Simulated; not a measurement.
Level of theory: DFT PBE, scalar-relativistic, plane waves, PAW. The screen uses 420 eV, coarse Γ-centred meshes (up to 0.6 Å⁻¹ on the start cell), Gaussian smearing of 0.2 eV, tolerances of 0.08 eV/Å and 0.8 GPa and 16 steps at most, with the symmetry of each start kept. No spin polarisation. Energies are free energies per atom, good to about 0.1 eV/atom between metallic cells, end volumes are rough, and groups of ends are read at 0.1 Å.

Two unrelaxed guesses for TaIn4:

A.

```
CELL_PARAMETERS angstrom
6.32000 0.00000 0.00000
0.00000 6.32000 0.00000
0.00000 0.00000 5.66000
ATOMIC_POSITIONS crystal
Ta 0.50000 0.50000 0.00000
Ta 0.00000 0.00000 0.00000
In 0.32500 0.82500 0.74500
In 0.67500 0.17500 0.74500
In 0.82500 0.67500 0.74500
In 0.82500 0.32500 0.25500
In 0.17500 0.67500 0.25500
In 0.32500 0.17500 0.25500
In 0.67500 0.82500 0.25500
In 0.17500 0.32500 0.74500
```

B.

```
CELL_PARAMETERS angstrom
2.89591 -3.34032 0.00000
2.89591 3.34032 0.00000
0.00000 0.00000 6.08457
ATOMIC_POSITIONS crystal
Ta 0.50000 0.50000 0.50000
In 0.00000 0.50000 0.29394
In 0.50000 0.00000 0.70606
In 0.00000 0.50000 0.70606
In 0.50000 0.00000 0.29394
```

Task: Compare their energies before and after the relaxation.

Result: As given, A is lower by 0.84 eV/atom. Relaxed, both fall into the same structure; the 0.02 eV/atom left between them can come from the coarse meshes or the loose tolerances. A goes from P4/nbm at 22.6 Å³/atom to P4/mmm at 26.4 Å³/atom and gains 0.23 eV/atom. B goes from Cmmm at 23.5 Å³/atom to P4/mmm at 26.4 Å³/atom and gains 1.06 eV/atom. The closest pair in A goes from Ta–In at 2.74 Å to Ta–In at 2.89 Å. The closest pair in B goes from In–In at 2.51 Å to Ta–In at 2.90 Å. At the end, in A: around Ta lie 8 In at 2.89 Å; In is surrounded by 2 Ta at 2.89 Å, 1 In at 2.95 Å, 4 In at 3.15 Å and 1 In at 3.69 Å. The lowest end among all the guesses of this search lies 0.26 eV/atom under the better of the two.

These runs have no spin–orbit coupling, which can matter for Ta.

Run times: of two of the runs behind this (PBE cell relaxation; inputs of 5 to 10 atoms), the shorter needed 33 s of wall time and the longer 61 s, on one thread of Arm Neoverse V2. Launch command: `dft run input.yaml --threads 1 --pin off --max-ram 2560MiB --backend cpu --events-out ev --progress --plain --runs-dir out`. The hosts were shared with other jobs. The program was a development build.
